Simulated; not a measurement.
# 5 guesses for TiAl5 and where they end

Level of theory: DFT PBE, scalar-relativistic, plane waves, PAW. All cells share a 420 eV cutoff and Γ-centred k meshes spaced at most about 0.3 Å⁻¹ (about 0.25 or finer for metals, 2π included). Collinear spin in cells that started with moments and kept them past the coarse steps, no spin elsewhere.

Each guess was relaxed in cell and atoms at zero pressure, within the symmetry of its start. These are static total energies at zero pressure. Coordination counts all near atoms (those within 1.25 times the shortest distance at each site; a plus sign parts nearer from farther groups; a slash parts the counts of unlike sites).

| guess | made from | start group | V start (Å³/atom) | end group | V end (Å³/atom) | coordination at the end | gap on mesh (eV) | largest moment (μB) | E over the lowest end (meV/atom) |
| --- | --- | --- | --- | --- | --- | --- | --- | --- | --- |
| 1 | TbCu5 type | F-43m | 14.5 | F-43m | 16.6 | Ti 16, Al 6+6/16 | 0 | 0.0 | 14 |
| 2 | YZn5 type | P6/mmm | 16.2 | P6/mmm (CaCu5) | 17.5 | Ti 6+12, Al 8/6+6 | 0 | 0.8 | 228 |
| 3 | random cell | I4/mmm | 16.2 | I4/mmm | 19.8 | Ti 10, Al 10/6+4 | 0 | - | 0 |
| 4 | Li5Mg type | P-6m2 | 20.5 | ? | ? | ? | ? | ? | ? |
| 5 | MgAg5 type | P-62m | 13.5 | P-62m | 16.5 | Ti 12, Al 12 | 0 | 1.0 | 32 |

Guess 4 as it starts:

```cif
data_structure
_symmetry_space_group_name_H-M 'P-6m2'
_symmetry_Int_Tables_number 187
_cell_length_a 3.0517
_cell_length_b 3.0517
_cell_length_c 15.2703
_cell_angle_alpha 90.000
_cell_angle_beta 90.000
_cell_angle_gamma 120.000
_cell_volume 123.16
loop_
_atom_site_label
_atom_site_type_symbol
_atom_site_symmetry_multiplicity
_atom_site_Wyckoff_symbol
_atom_site_fract_x
_atom_site_fract_y
_atom_site_fract_z
_atom_site_occupancy
Ti1 Ti 1 a 0.00000 0.00000 0.00000 1
Al1 Al 2 i 0.66667 0.33333 0.16976 1
Al2 Al 2 g 0.00000 0.00000 0.33337 1
Al3 Al 1 f 0.66667 0.33333 0.50000 1
```

**Question.** Fill in the missing row: what does this guess relax into, and where does it rank?

**Answer.** It ends in Ti and Al ordered on hcp sites, space group P-6m2 (No. 187), with a = 2.873 Å, c = 13.964 Å, 16.6 Å³/atom and no gap, without spin. It lies 27 meV/atom over the lowest end, above guess 1 and within the noise of guess 5. Counting all near atoms, this end has Ti 12, Al 12 and the lowest (guess 3) has Ti 10, Al 10/6+4.

```yaml
crystal:
  lattice:
    - [2.87254, 0.00000, 0.00000]
    - [-1.43627, 2.48770, 0.00000]
    - [0.00000, 0.00000, 13.96450]
  atoms:
    - { symbol: Ti, position: [0.00000, 0.00000, 0.00000] }
    - { symbol: Al, position: [0.66667, 0.33333, 0.16236] }
    - { symbol: Al, position: [0.00000, 0.00000, 0.32849] }
    - { symbol: Al, position: [0.66667, 0.33333, 0.50000] }
    - { symbol: Al, position: [0.00000, 0.00000, 0.67151] }
    - { symbol: Al, position: [0.66667, 0.33333, 0.83764] }
```

The zero of energy is the elements' standard structures at the same level; no fitted shifts are applied.

**Question.** Is the lowest end bound against the elements?

**Answer.** Yes: its formation energy is −0.09 eV/atom. Whether it is stable depends on the other phases of the system, which aren't compared here.

For metals, differences of a few meV/atom aren't resolved. The magnetic state reached may not be the lowest. With atoms moved at random, F-43m came back. Other cells relaxed within their symmetry can be saddle points. A lower structure may well exist outside this small set. Some types were kept out of the candidates beforehand, so the set may lack a known form.

Cost: 5 of the runs behind this (PBE cell relaxation; inputs of 6 atoms) took 62 s to 8.3 min of wall time each (median 99 s), on one thread of Arm Neoverse V1. Launch command: `dft run input.yaml --threads 1 --pin off --max-ram 2560MiB --backend cpu --events-out ev --progress --plain --runs-dir out`. The hosts were shared, and the program was a development build.
